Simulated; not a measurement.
# Bi2Pt3S2: reading a single point

```
CELL_PARAMETERS angstrom
-4.32758 4.56039 4.34479
4.21860 -4.50052 4.17594
4.25113 4.42406 -4.28492
ATOMIC_POSITIONS crystal
Bi 0.49495 0.99194 0.48747
Bi 0.00624 0.01188 0.01528
Bi 0.00432 0.49233 0.48938
Bi 0.49296 0.49851 0.99060
Pt 0.26394 0.53325 0.30749
Pt 0.74492 0.97345 0.23512
Pt 0.28753 0.24768 0.54521
Pt 0.21061 0.74661 0.96214
Pt 0.54695 0.28982 0.24690
Pt 0.95873 0.22185 0.74846
S 0.93643 0.50860 0.99885
S 0.98171 0.93291 0.48963
S 0.55440 0.55075 0.54653
S 0.49608 0.01009 0.96213
```

Single point with r2SCAN, no spin polarisation. Cutoff 500 eV, PAW datasets, 3×3×3 (shifted by 0, 0, 0.5 steps) k mesh, fermi-dirac filling (width 0.1 eV).

**Stress.** The pressure is -6.2 GPa (compression positive), so with the atoms held at these fractions the cell would first shrink; the forces are large, so a full relaxation may end otherwise. The principal stresses -9.3, -5.9, -3.4 GPa differ, so its shape would change too.
**At the Fermi level.** It is a metal, with about 4.1 states/eV a cell as the mean within 0.25 eV of the Fermi level, mostly Bi p (45 %), Pt d (29 %) and S p (14 %).
**Forces.** The largest is on S14: 2.01 eV/Å, components (-1.55, 1.12, -0.61). It makes 137° with the line to a nearest neighbour, Pt9 at 2.19 Å, pointing away from it.
**Formation energy.** -0.28 eV an atom against the elements' usual phases (free molecules for gases, crystals otherwise, with no correction for O₂ or N₂), so it is bound against them; other compounds may still compete. Relaxing would lower it.

Origin: a known structure type with other elements, at an estimated volume, so it need not be a known compound. Caveats: many states at the Fermi level without spin polarisation, so a magnetic state may lie lower; the k mesh is coarse if the cell is a metal; atoms or cell far from equilibrium.

Timing: the run behind this (14 atoms in its input) took 3.1 min of wall time on one thread (processor not recorded). The program was a development build.
